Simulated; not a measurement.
Method: r2SCAN, no spin polarisation; PAW, plane waves to 500 eV, 4×4×4 Γ-centred mesh, fermi-dirac occupations (width 0.1 eV), atoms fixed.

Computed maps in the lattice plane spanned by a (left to right, 7.17 Å, 22 points from zero) and b (bottom to top, 7.39 Å, 22 points from zero), 90° apart, at height 0.441 along c. The fields are smooth PAW ones with compensation charges, not the true ones near nuclei.

Valence density. Digits on a logarithmic scale: 0 up to 0.03 e/Å³, each further digit a factor of 1.6, 9 from 1.3 e/Å³ up:
```
1124566665444566665432
0135677766556776654310
0135678776668998643100
0134677776679999743100
0024566665579999753210
0012345544468998654321
0001223333345666665532
0000122221223445666642
1001233321111235666642
0013566542100124566542
0135788764200013444431
0247999975310001233210
0258987986310001121100
0257998986421112222210
1246899875432234444321
1134677765433455666543
2112455544444567899764
3101223334444579999975
3100012233444679999975
3100122333334579999975
2101233433334567999864
1113455544334566777653
```

Task: The cell is InTeCl. Which atoms lie within 0.2 Å of this plane, and where (fractions of a and b)?

Result: Te at (0.78, 0.13), Cl at (0.27, 0.40). The whole cell:
```
CELL_PARAMETERS angstrom
7.16692 0.00000 0.00000
0.00000 7.38827 0.00000
3.39666 0.00000 7.20877
ATOMIC_POSITIONS crystal
Te 0.77580 0.13080 0.44140
Te 0.72420 0.63080 0.05860
Te 0.22420 0.86920 0.55860
Te 0.27580 0.36920 0.94140
In 0.85750 0.30060 0.11810
In 0.64250 0.80060 0.38190
In 0.14250 0.69940 0.88190
In 0.35750 0.19940 0.61810
Cl 0.76700 0.10260 0.91630
Cl 0.73300 0.60260 0.58370
Cl 0.23300 0.89740 0.08370
Cl 0.26700 0.39740 0.41630
```

Origin: a known structure type with other elements, at an estimated volume, so it need not be a known compound.

Time and hardware: the run behind this (12 atoms in its input) took 7.3 min on one thread (processor not recorded). The program was a development build.
